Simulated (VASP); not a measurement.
Input of a VASP 6.6.1 run:

Contents of INCAR:

```
SYSTEM = AgBr
  ALGO = Fast
  EDIFF = 1E-6
  ENCUT = 520
  GGA = PE
  ISIF = 2
  ISMEAR = -1
  LASPH = .True.
  LCHARG = .False.
  LREAL = .False.
  LWAVE = .False.
  NBANDS = 16
  NELM = 100
  PREC = Accurate
  SIGMA = 0.02
```

Contents of KPOINTS:

```
k-points
0
Gamma
  8 8 8
  0 0 0
```

File POSCAR:

```
AgBr
1.0
    0.0000000000      2.8927333264      2.8927333264
    2.9879042528      0.0000000000      2.8927333264
    2.9879042528      2.8927333264      0.0000000000
Ag Br
1 1
Direct
    0.0000000000      0.0000000000      0.0000000000
    0.5000000000      0.5000000000      0.5000000000
```

Potentials or basis: VASP PAW PBE potentials, release 64 (Ag, Br).

The run is started by

```bash
$ cat potpaw_PBE.64/Ag/POTCAR potpaw_PBE.64/Br/POTCAR > POTCAR
$ mpirun -np 1 vasp_std > vasp.out
```

Problem. What does it give for the pressure?

Solution. -0.1 GPa.

Problem. Predict the band gap on the k mesh.

Solution. 0.60 eV, indirect (least direct gap 2.37 eV).

Stress tensor (GPa, compression positive):
```
-0.54  0.00  0.00
 0.00  0.09  0.00
 0.00  0.00  0.09
```

A k mesh can miss the band edges.

Cost: the PBE single point behind this (2 atoms in its input) took 32 s on one MPI rank of Intel Xeon Platinum 8375C (Ice Lake). The host was shared with other jobs, which can slow a run.
